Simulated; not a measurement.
NaScSe₂ as one 4-atom ordering (R-3m) on the rocksalt lattice, relaxed with r2SCAN: 4 runs in a PAW code, each a calculation of independent-particle optics. The symmetry is R-3m (No. 166, trigonal); conventional cell a = 3.927 Å, c = 20.638 Å, 22.96 Å³ an atom. Na has 6 Se at 2.98 Å; Sc has 6 Se at 2.72 Å; Se has 3 Sc at 2.72 Å and 3 Na at 2.98 Å. Note: simulated data, non-magnetic, for a generated structure that need not be the stable one.

```
CELL_PARAMETERS angstrom
1.96333 1.13353 6.87932
-1.96333 1.13353 6.87932
0.00000 -2.26706 6.87932
ATOMIC_POSITIONS crystal
Na 0.00000 0.00000 0.00000
Sc 0.50000 0.50000 0.50000
Se 0.23988 0.23988 0.23988
Se 0.76012 0.76012 0.76012
```

On meshes this coarse, single peaks can be features of the mesh. No local fields, no excitons; the zone sum runs over the cells of the mesh, and ε∞ includes the bands left out of the spectrum. Up to four peaks are listed, those above 15 % of the tallest and inside the complete range; the four can differ from row to row. Rows marked drawn have settings drawn at random (some not listed).

```csv
functional,k mesh,broadening (eV),scissors (eV),range (eV),settings,direct gap on the mesh before scissors (eV),ε∞ xx,ε∞ yy,ε∞ zz,complete up to (eV),tallest peaks of mean ε₂ (eV)
r2SCAN,6×6×6,0.1,0.00,0–13,chosen,2.30,7.22,7.22,6.01,13.0,3.05 4.60 5.50 7.95
PBE,6×6×6,0.1,1.11 (to HSE06),0–13,chosen,1.93,6.95,6.95,5.81,13.0,3.75 5.35 6.20 8.35
PBE,6×6×6,0.03,2.50,0–15,drawn,1.93,5.75,5.75,4.96,15.0,5.20 6.80 7.60 9.80
```

Question: Estimate from these rows what the further settings give.
```
functional  k mesh  broadening (eV)  scissors (eV)  range (eV)  settings
       PBE   6×6×6              0.1           0.00        0–13    chosen
```

Answer:
```csv
functional,k mesh,broadening (eV),scissors (eV),range (eV),settings,direct gap on the mesh before scissors (eV),ε∞ xx,ε∞ yy,ε∞ zz,complete up to (eV),tallest peaks of mean ε₂ (eV)
PBE,6×6×6,0.1,0.00,0–13,chosen,1.93,8.60,8.60,6.90,13.0,2.65 4.25 5.10 7.25
```

The fundamental gap is indirect (1.27 eV with PBE on 6×6×6); the table holds the direct one.

The runs are scalar-relativistic, without spin-orbit coupling.

Cost: 4 timed runs behind this (inputs of 4 atoms) took 78 s to 2.1 min of wall time each, on 4 threads of AMD EPYC 7571. Launch command: `dft run input.yaml --threads 4 --pin off --max-ram 3686MiB --backend cpu --events-out ev --progress --plain --runs-dir out`. The hosts were shared with other jobs. The program was a development build.
